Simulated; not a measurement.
# Relaxing rhodium (A15)

Method: DFT, r2SCAN, plane waves (500 eV) with PAW, scalar-relativistic. The PAW files were generated under PBE, with cores re-solved for the functional.

k-point mesh 6×6×6, Fermi-Dirac smearing 0.1 eV, no spin polarisation. Cell and atoms relax.

Starting structure:

```yaml
crystal:
  lattice:
    - [4.79161, 0.00000, 0.00000]
    - [0.00000, 4.79161, 0.00000]
    - [0.00000, 0.00000, 4.79161]
  atoms:
    - { symbol: Rh, position: [0.00000, 0.00000, 0.00000] }
    - { symbol: Rh, position: [0.50000, 0.50000, 0.50000] }
    - { symbol: Rh, position: [0.25000, 0.00000, 0.50000] }
    - { symbol: Rh, position: [0.75000, 0.00000, 0.50000] }
    - { symbol: Rh, position: [0.50000, 0.25000, 0.00000] }
    - { symbol: Rh, position: [0.50000, 0.75000, 0.00000] }
    - { symbol: Rh, position: [0.00000, 0.50000, 0.25000] }
    - { symbol: Rh, position: [0.00000, 0.50000, 0.75000] }
```

Task: The pressure at the start is 9.2 GPa. By how much does the volume change?

Result: From 13.75 to 14.21 Å³ per atom, 3.4 %. The final cell has a = 4.845 Å.

Task: How much energy does the relaxation gain?

Result: 12.9 meV per atom.

Run time: the r2SCAN relaxation behind this (8 atoms in its input) took 2.2 min (wall time) on 2 threads (processor not recorded). The program was a development build.
